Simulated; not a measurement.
Level of theory: DFT PBE, scalar-relativistic, plane waves, PAW. All cells share a 420 eV cutoff and Γ-centred k meshes spaced about 0.3 Å⁻¹ or finer (0.25 for metals, 2π included). No spin polarisation.

These are static total energies at zero pressure.

Two relaxed structures of La5N2:

A.

```
La N
1.0
     5.95883   -2.65848    0.00000
     5.95883    2.65848    0.00000
    -5.45192    0.00000    6.01291
La N
5 2
Direct
  0.61762 0.61762 0.83054
  0.38238 0.38238 0.16946
  0.17015 0.17015 0.57487
  0.82985 0.82985 0.42513
  0.00000 0.00000 0.00000
  0.10364 0.10364 0.80410
  0.89636 0.89636 0.19590
```

B.

```
La N
1.0
    -1.90952    1.90952   12.78765
     1.90952   -1.90952   12.78765
     1.90952    1.90952  -12.78765
La N
5 2
Direct
  0.20272 0.20272 0.00000
  0.79729 0.79729 0.00000
  0.39476 0.39476 0.00000
  0.60524 0.60524 0.00000
  0.00000 0.00000 0.00000
  0.70039 0.70039 0.00000
  0.29961 0.29961 0.00000
```

Task: Which would you expect to be lower, and how large is the difference?

Result: B is lower, by 13 meV/atom. A has space group C2/m (No. 12), 27.2 Å³/atom and no gap on its mesh; B has space group I4/mmm (No. 139), 26.6 Å³/atom and no gap. Counting La atoms around N (those within 1.25 times the shortest such distance or 1.15 times the sum of covalent radii), A and B both have N 6. Both come from trial cells of a structure search, whose lowest cell (P-3m1, 27.4 Å³/atom) lies 14 meV/atom below the lower of the two.

For metals, differences of a few meV/atom aren't resolved. In C2/m, I4/mmm an odd number of electrons in the primitive cell allows no gap without spin; a larger cell or a magnetic state could open one. A magnetic state wasn't ruled out in cells without spin, among them C2/m, I4/mmm. Cells relaxed within their symmetry can be saddle points. Some candidate types were left out of the draw beforehand, so a known form may be missing.

Run times: 3 of the runs behind this (PBE cell relaxation; inputs of 7 atoms) took 2.6 to 8.6 min of wall time each, on one thread of Intel Xeon Platinum 8259CL (Skylake/Cascade Lake). Launch command: `dft run input.yaml --threads 1 --pin off --max-ram 2560MiB --backend cpu --events-out ev --progress --plain --runs-dir out`. The hosts were shared, so the times are rough. The program was a development build.
